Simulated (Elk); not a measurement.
A metal with nuclear charge 19.09 (K–Ca)

In a virtual crystal each site holds one averaged atom with a fractional nuclear charge, a model of a random alloy or of doping without local disorder.

Elk 11.2.3 (with local patches), all-electron APW+lo, PBEsol, scalar-relativistic bands, R·Kmax = 7.5, lmax = 8, energies extrapolated to zero smearing, Fermi–Dirac smearing of 0.082 eV, spheres of 2.60 bohr, meshes bcc 11×11×11, fcc 10×10×10, hcp 10×10×5; all structures at 66.65 Å³/atom, hcp at c/a = 1.62. For eight real non-magnetic metals such differences agreed with a second LAPW code within 2 meV/atom on the same meshes, but the meshes themselves leave up to 10 meV/atom. N(EF) comes from the interpolated density of states. The volume was set, not relaxed.

Question: Which structure is lowest at this volume?

Answer: fcc, 2 meV/atom below hcp, too close to call on these meshes:

```tsv
structure	E − E(bcc, no spin) (meV/atom)	N(EF), interpolated DOS (states/eV/atom)
bcc	0.0	0.87
fcc	-4.6	0.85
hcp	-2.9	0.82
```

Cost: 3 timed runs behind this needed 14 to 48 s of wall time each, on one thread of Arm Neoverse N1. Launch command: `OMP_NUM_THREADS=1 elk`. The hosts were shared with other jobs, which can slow a run.
